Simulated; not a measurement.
# Cr (Im-3m): relaxations under a series of pressures, by script

How does Cr (Im-3m) give way under pressure? Aim: relaxations under a series of pressures, for Cr (Im-3m), run from a script.

All numbers are computed with the Python package of the program. Level of theory: DFT PBEsol, plane waves, PAW.

**1. Starting point**

It takes space group Im-3m (No. 229, cubic). The conventional cell has a = 2.884 Å, b = 2.884 Å, c = 2.884 Å, α = 90.00°, β = 90.00°, γ = 90.00°. Around Cr (site symmetry m-3m) lie 8 Cr at 2.50 Å.

Input file cr.cif:

```cif
data_Cr
_cell_length_a 2.497531
_cell_length_b 2.497531
_cell_length_c 2.497531
_cell_angle_alpha 109.47122
_cell_angle_beta 109.47122
_cell_angle_gamma 109.47122
_symmetry_space_group_name_H-M 'P 1'
_symmetry_Int_Tables_number 1
loop_
_symmetry_equiv_pos_as_xyz
'x, y, z'
loop_
_atom_site_label
_atom_site_type_symbol
_atom_site_fract_x
_atom_site_fract_y
_atom_site_fract_z
Cr1 Cr    0.000000    0.000000    0.000000
```

**2. The code**

Input file cr.py:

```python
'''Cell of Cr under pressure.'''

import warnings

import dft as az
from ase.io import read
import numpy as np

def edges_and_angles(cell):
    cell = np.asarray(cell)
    a, b, c = np.linalg.norm(cell, axis=1)
    cosines = cell[1] @ cell[2] / (b * c), cell[0] @ cell[2] / (a * c), cell[0] @ cell[1] / (a * b)
    return (a, b, c, *np.degrees(np.arccos(cosines)))

warnings.simplefilter('ignore', az.DeckWarning)

atoms = read('cr.cif')
system = az.Crystal.from_ase(atoms).moments(Cr=3)

job = (
    system.calculation()
    .functional('PBEsol')
    .kpoints(19, 19, 19)  # the mesh must be finer for metals
    .occupations('fermi_dirac', width=0.1)
    .spin('collinear')  # two spin channels
)

# H = F + PV, with 1 GPa A^3 = 1/160.21766 eV
rows = []
for pressure in [0, 5, 10, 20]:
    out = job.relax(cell=True, pressure=pressure).run(threads=1, backend='cpu')
    cell = out.lattice.cell_ang
    n_atoms = len(out.lattice.sites)
    volume = abs(np.linalg.det(cell)) / n_atoms
    enthalpy = out.report['free_energy_ev'] / n_atoms + pressure * volume / 160.21766
    rows.append((pressure, volume, enthalpy, *edges_and_angles(cell)))
    print(f'{pressure} GPa done: {volume:.4f} A^3/atom')

print(' P (GPa)  V (A^3/atom)  H (eV/atom)     a       b       c')
for row in rows:
    print('{:8.1f} {:12.4f} {:14.5f} {:7.4f} {:7.4f} {:7.4f}'.format(*row[:6]))
p, v = np.array([row[0] for row in rows], float), np.array([row[1] for row in rows])
print('mean bulk modulus between rows (GPa):', np.round(-np.diff(p) / np.diff(np.log(v)), 1))
```

**3. Launch**

On the command line:

```
$ python cr.py
```

**Question.** How far does the cell shrink over this series of pressures, and what bulk modulus does the first step imply?

The runs gave:

```
                                   quantity               value
bulk modulus between neighbouring pressures  291.4 to 341.4 GPa
                              runs compared                   4
                            range of energy      39.96 meV/atom
```

The crystal stiffens as it is compressed. The volume falls from 11.15 Å³ an atom at 0 GPa to 10.48 at 20 GPa, by 6.1 %. Between 0 and 5 GPa, -V dP/dV is about 291 GPa, a mean over that step. A measured lattice constant a of Cr is 2.884 Å (298 K; a printed reference work, textbook); the calculated 2.815 Å misses it by -2.4 %. That is the cell relaxed with PBEsol, without thermal expansion or zero-point motion. In run 1, over 3 moves the cell shrank by 7.0 % in volume, and the space group stayed Im-3m. In run 4, the volume shrank by 12.6 % over 3 moves under the 20 GPa asked, and the space group stayed Im-3m. What to keep in mind:
- The SCF didn't keep the moments it started from (some shrank, vanished or turned); what is printed is the state reached.
- At a fixed pressure a relaxation lowers the enthalpy F + PV, while F alone can rise.
- Symmetry holds the cell in this phase, so another phase that may be stable under pressure is not reached.
- The script silences the warnings on its input, which a real study should read. The starting moments were not kept in at least one run, so it stands on a weaker or other magnetic state than the one typed.

**Sources of the measured values.**

A printed reference work, textbook reports, for a bulk crystal of Cr at 298 K: lattice constant a 2.884 Å.

Run times: 5 timed runs behind this took 30 s to 2.1 min of wall time each (median 31 s), on one thread of Arm Neoverse V1. The hosts were shared, and the program was a development build.
